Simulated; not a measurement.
# SnS (rocksalt type): from bands to localised orbitals, part 3 of 3

Where do the localised orbitals of SnS (rocksalt type) sit, how far are they spread, and how do the settings change that? Plan: PBE, anion s p, 6×6×6; PBE, anion s p, 4×4×4; PBE, anion s p, 8×8×8; PBE, anion p, 6×6×6; PBE, all s p, disentangled, 6×6×6; PBE, cation s and anion p, disentangled, 6×6×6; r2SCAN, anion s p, 6×6×6; r2SCAN, all s p, disentangled, 6×6×6; r2SCAN, cation s and anion p, disentangled, 6×6×6; HSE06, anion s p, 6×6×6 (level, trial orbitals, Wannier mesh).

Plane waves, PAW; no spin-orbit coupling unless a run is so named. The steps go on from the part before.

## (10) r2SCAN, cation s and anion p, disentangled, 6×6×6

The input, input.yaml:

```yaml
crystal:
  lattice:
    - [0.0, 2.9035651988, 2.9035651988]
    - [2.9035651988, 0.0, 2.9035651988]
    - [2.9035651988, 2.9035651988, 0.0]
  atoms:
    - { symbol: Sn, position: [0.0, 0.0, 0.0] }
    - { symbol: S, position: [0.5, 0.5, 0.5] }
kpoints:
  mp_grid: { grid: [6, 6, 6] }
  band_path:
    path:
      - [[0.0, 0.0, 0.0], [0.5, -9.871129360933e-35, 0.5], [0.625, 0.25, 0.625]]
      - [[0.375, 0.375, 0.75], [0.0, 0.0, 0.0], [0.5, 0.5, 0.5], [0.5, 0.25, 0.75], [0.5, -9.871129360933e-35, 0.5]]
    npoints: 10
hamiltonian:
  xc: r2scan
scf:
  occupations: { method: fixed }
  n_extra_bands: 6
output:
  forces: false
  stress: false
  eigenvalues: true
  wannier:
    kmesh: [6, 6, 6]
    projections: [{ species: Sn, l: s, shell: 5 }, { species: S, l: p, shell: 3 }]
    minimise: true
    write_hr: true
    conv_tol: 1.0e-08
    max_iter: 3000
    disentanglement: { window: [-1.23, 21.29], frozen_window: [6.27, 10.09] }
```

The run is started by

```
$ dft run input.yaml --threads 4 --pin off --max-ram 3686MiB --backend cpu --events-out ev --progress --plain --runs-dir out
```

Output:

```text
Warning: RAYON_NUM_THREADS=4 ignored (pool sized by the plan → 4); use --threads N
scf.n_extra_bands = 6 over 10 filled bands (N_el = 20.0): the run solves 16 bands
Engine: dft, aarch64-unknown-linux-gnu
Pseudopotentials: kind: paw
Pseudopotential: Sn, paw, valence charge 14, recommended cutoff 500 eV (meta_gga), Sn.paw
Pseudopotential: S, paw, valence charge 6, recommended cutoff 500 eV (meta_gga), S.paw
Functional definition: r2SCAN
  parameter k0 = 0.174
  parameter k1 = 0.065
  parameter a1 = 4.9479
  exchange = r2scan_x(k0 = k0, k1 = k1, a1 = a1)
  correlation = r2scan_c
Crystal: 2 atoms, lattice volume = 48.958 Å³
Basis set: ecut = 500 eV, 1243 PW (Γ), exchange–correlation on 120×120×120 points (64 copies of the dense FFT grid, shifted against one another)
Bands: 16, of which v1, the nominal top of the filled ones, is band 10 counted from 1 (9 counted from 0)
Symmetry: 48 space group operations
Space group: Fm-3m (ITA 225), of the structure as read, at distance tolerance 3.7e-5 Å
k-points: 16 of 216
Non-local potential: Sn, projectors of the file, l = 0: 2, l = 1: 2, l = 2: 2, l = 3: 2
Non-local potential: S, projectors of the file, l = 0: 2, l = 1: 2, l = 2: 2
PAW form: soft (Blöchl's): semilocal exchange-correlation on the pseudo side does not see the compensation charge
PAW frozen core: Sn, regenerated for the run's functional (the file was generated under x = pbe(κ = 0.804, μ = 0.2195149727645171), c = pbe(β = 0.06672455060314922))
PAW frozen core: S, regenerated for the run's functional (the file was generated under x = pbe(κ = 0.804, μ = 0.2195149727645171), c = pbe(β = 0.06672455060314922))
PAW one-centre angular grid: Sn, 590 points (default); XC on 249 of its mesh's 2787 points in the sphere
PAW one-centre angular grid: S, 302 points (default); XC on 160 Gauss nodes
Initial density: superposition of atomic densities (neutral atoms: chi_scale 0, normalization atom), corrected by the library's trained network
Initial wavefunctions: pseudopotential atomic-orbital guess
Functional: x = r2scan, c = r2scan; τ floored in thin density (d = 2e-4 eV/Å³)
SCF iter   1: F=—  HF=-6945.242731 eV  |F-HF|=—  |Δ(HF+E_count)|=         —  Δρ=4.78e-3  dr2=6.05e-3  dr2_τ=1.49e-3  ethr=1.77e-3  ⟨swp⟩=4.8  Hψ=1209  notcnv=0  defer=55
preconditioner: auto → none  [insulator: Δε(μ)=0.558 eV  Ē_g=20.347 eV  n_scr=14 (ndim 8)  ℏωp=23.7 eV  f_vac=0.000  ε∞_Penn≈2.4]
SCF iter   2: F=—  HF=-6945.253666 eV  |F-HF|=—  |Δ(HF+E_count)|=   1.09e-2  Δρ=2.07e-3  dr2=2.03e-3  dr2_τ=7.63e-5  ethr=3.03e-5  ⟨swp⟩=2.2  Hψ=586  notcnv=0  defer=58
SCF iter   3: F=—  HF=-6945.253481 eV  |F-HF|=—  |Δ(HF+E_count)|=   1.85e-4  Δρ=9.74e-4  dr2=3.70e-4  dr2_τ=1.96e-5  ethr=1.01e-5  ⟨swp⟩=2.3  Hψ=325  notcnv=0  defer=58
SCF iter   4: F=—  HF=-6945.253424 eV  |F-HF|=—  |Δ(HF+E_count)|=   5.73e-5  Δρ=1.25e-4  dr2=1.07e-5  dr2_τ=2.59e-7  ethr=1.85e-6  ⟨swp⟩=2.3  Hψ=293  notcnv=0  defer=55
SCF iter   5: F=—  HF=-6945.253421 eV  |F-HF|=—  |Δ(HF+E_count)|=   2.96e-6  Δρ=2.98e-5  dr2=9.11e-7  dr2_τ=2.71e-8  ethr=5.37e-8  ⟨swp⟩=2.1  Hψ=381  notcnv=0  defer=28
SCF iter   6: F=—  HF=-6945.253421 eV  |F-HF|=—  |Δ(HF+E_count)|=   1.94e-7  Δρ=1.08e-5  dr2=1.06e-7  dr2_τ=2.23e-9  ethr=4.56e-9  ⟨swp⟩=2.8  Hψ=378  notcnv=0  defer=28
SCF iter   7: F=-6945.253421 eV  HF=-6945.253421 eV  |F-HF|=4.48e-9  |Δ(HF+E_count)|=   2.47e-8  Δρ=2.68e-6  dr2=6.20e-9  dr2_τ=5.72e-11  ethr=5.00e-10  ⟨swp⟩=7.5  Hψ=1247  notcnv=0
SCF 1 converged in 7 iterations: F = -6945.253421 eV  dr2 = 6.20e-9
NSCF: frozen V_eff on 62 k-points
NSCF: frozen V_eff on 19 k-points
the Wannier pass solved 19 of the 216 points of its mesh, and has the states at the others by symmetry: states obtained by the crystal's operations at points that were solved too leave a residual of 2.42e-13 eV (read by the count's bands and the next), within 4.17e-6 eV
NSCF: frozen V_eff on 19 k-points
the Wannier pass solved 19 of the 216 points of its mesh, and has the states at the others by symmetry: states obtained by the crystal's operations at points that were solved too leave a residual of 2.22e-13 eV (read by the count's bands and the next), within 4.17e-6 eV
NSCF: frozen V_eff on 19 k-points
the Wannier pass solved 19 of the 216 points of its mesh, and has the states at the others by symmetry: states obtained by the crystal's operations at points that were solved too leave a residual of 4.82e-13 eV (read by the count's bands and the next), within 4.17e-6 eV
SCF converged after 7 iterations
Free energy (F): -6945.253421 eV
Harris-Foulkes:  -6945.253421 eV  (|F-HF|=4.48e-9)
Internal energy: -6945.253421 eV  (E = F + TS)
E sigma→0 (E₀):  -6945.253421 eV
Fermi energy:    8.771138 eV
--- Per-component energies (eV) ---
  E_band       = -113.978561
  E_kinetic    = 290.344517
  E_local      = -1058.715475  (includes V_loc(G=0)·N_el)
  E_nonlocal   = -5.094656
  E_hartree    = 604.778745
  E_xc         = -467.351244
  E_vxc        = -199.621563  (∫ρ·V_xc dr)
  E_paw        = -4764.073352  (= ΣΔE_a)
  E_vpaw       = -361.441437  (= ΣTr[D̂ρ^β])
  E_aug_tail   = 0.000001  (compensation charges beyond the density's cutoff)
  E_vtau       = 10.991124  (kinetic-family band-sum trace: ∫τ·v_τ [+ j·A + Jᵃ·Aᵃ] dr)
  E_ewald      = -1545.767512
  E_core_change = 0.625553  (= ΣΔE_core)
  E_smearing   = -0.000000  (= −TS)
  E_closure    = 0.000000  (closes the sum)
  Σ components = -6945.253421   (vs F -6945.253421, Δ=0.00e0)
--- Band table (eV; the first three rows and the last of 16) ---
  k-point 0: bands = ["-13.8922", "-13.8922", "-13.8922", "-13.8826", "-13.8826", "-6.1605", "3.7418", "5.7133", "5.7133", "5.7133", "13.6414", "13.6414", "13.6414", "14.8466", "14.8466", "14.8466"]
  k-point 1: bands = ["-13.8913", "-13.8904", "-13.8904", "-13.8825", "-13.8825", "-5.9363", "2.4479", "5.7521", "5.7521", "6.8089", "12.0348", "12.2559", "12.2559", "15.0943", "15.5322", "15.5322"]
  k-point 2: bands = ["-13.8941", "-13.8941", "-13.8896", "-13.8749", "-13.8749", "-5.3912", "0.7616", "5.8665", "5.8665", "8.0323", "10.2688", "10.7091", "10.7091", "15.9568", "17.1971", "17.1971"]
  k-point 15: bands = ["-13.9171", "-13.8933", "-13.8779", "-13.8752", "-13.8660", "-4.6579", "1.5779", "2.8101", "3.7248", "6.4742", "11.5624", "12.6490", "13.8808", "15.3483", "18.2920", "20.2811"]
Wannier search: line search 1 of at most 3000: gauge-dependent spread (as the search counts it) 3.1393946 Å², largest recent change 1.4e0 Å² and fall left 3.3e-2 Å² against conv_tol 1.0e-8 Å², 0 stops escaped
WARN: <dir> by an estimate from the overlaps, the levels of the selected subspace lie 0.108 eV from the frozen bands on average, midway between mesh points. Up to 0.02 eV counts as a good interpolation. More projections, another frozen window or a finer output.wannier.kmesh can bring them closer
```

It took 11 s on 4 threads of Arm Neoverse N1, shared host; peak memory 0.51 GiB.

The windows are typed on the program's own energy scale, on which the last band filled by count tops at 8.89 eV.

The head of wannier.spreads.toml:

```toml
omega_i_ang2 = 17.876914181340098
omega_d_ang2 = 1.532548785155608
omega_od_ang2 = 1.4153124440358287
omega_total_ang2 = 20.824775410531537
least_projectability = -8.709785686731794e-17
b_vectors_match_mmn = true
n_iter = 36
converged = true
rejected_fitted_steps = 1
dis_converged = true
dis_n_iter = 44
dis_n_moved = 1
dis_level_miss = 0.10764547499051749
```

The functions (centres in Å, on-site energies from the top of the filled bands):

```csv
n,x,y,z,spread (Å²),on-site (eV),nearest atoms,distance (Å)
1,-1.452,-1.452,-1.452,9.960,0.590,8 atoms,2.51
2,2.907,2.910,2.901,3.621,-2.740,S2,0.01
3,2.897,2.901,2.901,3.621,-2.740,S2,0.01
4,2.907,2.901,2.910,3.621,-2.740,S2,0.01
```

Along the path each interpolated band stays within 1.06, 1.39, 0.84, 2.04 eV of the nearest computed level, from the lowest band up; bands outside the frozen window needn't match, and between the mesh's points a coarse mesh lets the others stray too.

Misses of an eV or more mean that the model does not follow those bands.

The least projectability is 0.00: some state is hardly reached by the trial orbitals.

## (11) HSE06, anion s p, 6×6×6

The input, input.yaml:

```yaml
crystal:
  lattice:
    - [0.0, 2.9035651988, 2.9035651988]
    - [2.9035651988, 0.0, 2.9035651988]
    - [2.9035651988, 2.9035651988, 0.0]
  atoms:
    - { symbol: Sn, position: [0.0, 0.0, 0.0] }
    - { symbol: S, position: [0.5, 0.5, 0.5] }
kpoints:
  mp_grid: { grid: [6, 6, 6] }
  band_path:
    path:
      - [0.0, 0.0, 0.0]
      - [0.5, 0.0, 0.5]
      - [0.625, 0.25, 0.625]
      - [0.375, 0.375, 0.75]
      - [0.5, 0.5, 0.5]
      - [0.5, 0.25, 0.75]
      - [-0.062419, -0.031331, 0.468831]
      - [0.5, 0.475, 0.525]
    npoints: 1
hamiltonian:
  xc: hse06
scf:
  occupations: { method: fixed }
  n_extra_bands: 6
output:
  forces: false
  stress: false
  eigenvalues: true
  wannier:
    kmesh: [6, 6, 6]
    projections: [{ species: S, l: s, shell: 3 }, { species: S, l: p, shell: 3 }]
    minimise: true
    write_hr: true
    conv_tol: 1.0e-08
    max_iter: 3000
  write_density: true
  write_potential: true
  elf: true
  volumetric_format: npy
```

The run is started by

```
$ dft run input.yaml --threads 4 --pin off --max-ram 3686MiB --backend cpu --events-out ev --progress --plain --runs-dir out
```

Output (excerpt; [...] marks lines left out):

```text
Warning: RAYON_NUM_THREADS=4 ignored (pool sized by the plan → 4); use --threads N
scf.n_extra_bands = 6 over 10 filled bands (N_el = 20.0): the run solves 16 bands
[...]
Pseudopotentials: kind: paw
Pseudopotential: Sn, paw, valence charge 14, recommended cutoff 420 eV (normal), Sn.paw
Pseudopotential: S, paw, valence charge 6, recommended cutoff 420 eV (normal), S.paw
Functional definition: HSE06
[...]
Frozen-core exchange: fock
[...]
E sigma→0 (E₀):  -6931.587536 eV
Fermi energy:    8.751448 eV
[...]
--- Band table (eV; the first three rows and the last of 16) ---
  k-point 0: bands = ["-15.4828", "-15.4828", "-15.4797", "-15.4797", "-15.4797", "-7.2478", "3.2134", "5.3759", "5.3759", "5.3759", "14.0050", "14.0050", "14.0050", "14.9854", "14.9854", "14.9854"]
[...]
Wannier search: line search 1 of at most 3000: gauge-dependent spread (as the search counts it) 2.3121589 Å², largest recent change 7.9e-2 Å² and fall left 1.6e-4 Å² against conv_tol 1.0e-8 Å², 0 stops escaped
```

Wall time 2.6 min (4 threads of Arm Neoverse N1, shared host); peak memory 1.4 GiB.

wannier.win names the bands that the functions span: 6, combinations of 7-10 (counted from 1; 10 are filled). Combinations are drawn from entangled bands, so such a model needn't follow any one band.

The head of wannier.spreads.toml:

```toml
omega_i_ang2 = 7.53226300716743
omega_d_ang2 = 0.001632490267052172
omega_od_ang2 = 1.2409443985981643
omega_total_ang2 = 8.774839896032645
least_projectability = 0.6873146495209462
b_vectors_match_mmn = true
n_iter = 96
converged = true
rejected_fitted_steps = 1
```

The functions (centres in Å, on-site energies from the highest level of the last filled band):

```csv
n,x,y,z,spread (Å²),on-site (eV),nearest atoms,distance (Å)
1,2.455,2.585,2.904,2.194,-7.720,S2,0.55
2,2.904,3.222,3.352,2.194,-7.720,S2,0.55
3,3.352,2.585,2.904,2.194,-7.720,S2,0.55
4,2.904,3.222,2.455,2.194,-7.720,S2,0.55
```

## (12) All runs side by side

```csv
run,functions,total spread (Å²),invariant part (Å²),mean spread (Å²),largest miss of a band (eV),time
"PBE, anion s p, 6×6×6",4,9.282,8.030,2.320,1.70,2.1 s
"PBE, anion s p, 4×4×4",4,8.034,6.778,2.009,1.55,1.6 s
"PBE, anion s p, 8×8×8",4,10.181,8.938,2.545,1.85,2.8 s
"PBE, anion p, 6×6×6",3,9.374,9.274,3.125,1.90,1.8 s
"PBE, all s p, disentangled, 6×6×6",8,12.679,10.162,1.585,0.77,4.7 s
"PBE, cation s and anion p, disentangled, 6×6×6",4,17.904,16.068,4.476,1.97,5.5 s
"r2SCAN, anion s p, 6×6×6",4,8.914,7.667,2.229,1.86,3.6 s
"r2SCAN, all s p, disentangled, 6×6×6",8,12.678,10.150,1.585,0.82,7.2 s
"r2SCAN, cation s and anion p, disentangled, 6×6×6",4,20.825,17.877,5.206,2.04,11 s
"HSE06, anion s p, 6×6×6",4,8.775,7.532,2.194,not checked,2.6 min
```

## (13) Outcome

This closing draws on all 3 parts.

```
                                                       quantity                         value
                            total spread, PBE, anion s p, 6×6×6      9.28 Å² over 4 functions
                            total spread, PBE, anion s p, 4×4×4      8.03 Å² over 4 functions
                            total spread, PBE, anion s p, 8×8×8     10.18 Å² over 4 functions
                              total spread, PBE, anion p, 6×6×6      9.37 Å² over 3 functions
                total spread, PBE, all s p, disentangled, 6×6×6     12.68 Å² over 8 functions
   total spread, PBE, cation s and anion p, disentangled, 6×6×6     17.90 Å² over 4 functions
                         total spread, r2SCAN, anion s p, 6×6×6      8.91 Å² over 4 functions
             total spread, r2SCAN, all s p, disentangled, 6×6×6     12.68 Å² over 8 functions
total spread, r2SCAN, cation s and anion p, disentangled, 6×6×6     20.82 Å² over 4 functions
                          total spread, HSE06, anion s p, 6×6×6      8.77 Å² over 4 functions
                                       centres of the first set  0.55 Å from the nearest atom
```

**Reading.** With PBE, anion s p, 6×6×6 the 4 functions move off the atoms, with a mean spread of 2.32 Å²; 87 % of the total is gauge invariant. The total spread goes from 8.03 Å² on 4×4×4 to 10.18 Å² on 8×8×8: finite differences in k understate it on coarse meshes, while the largest miss of a band goes from 1.55 to 1.85 eV. On one set and mesh the functional gives 9.28 (PBE), 8.91 (r2SCAN), 8.77 (HSE06) Å². The disentangled models miss some band by up to 2.0 eV, which may lie outside their frozen windows.
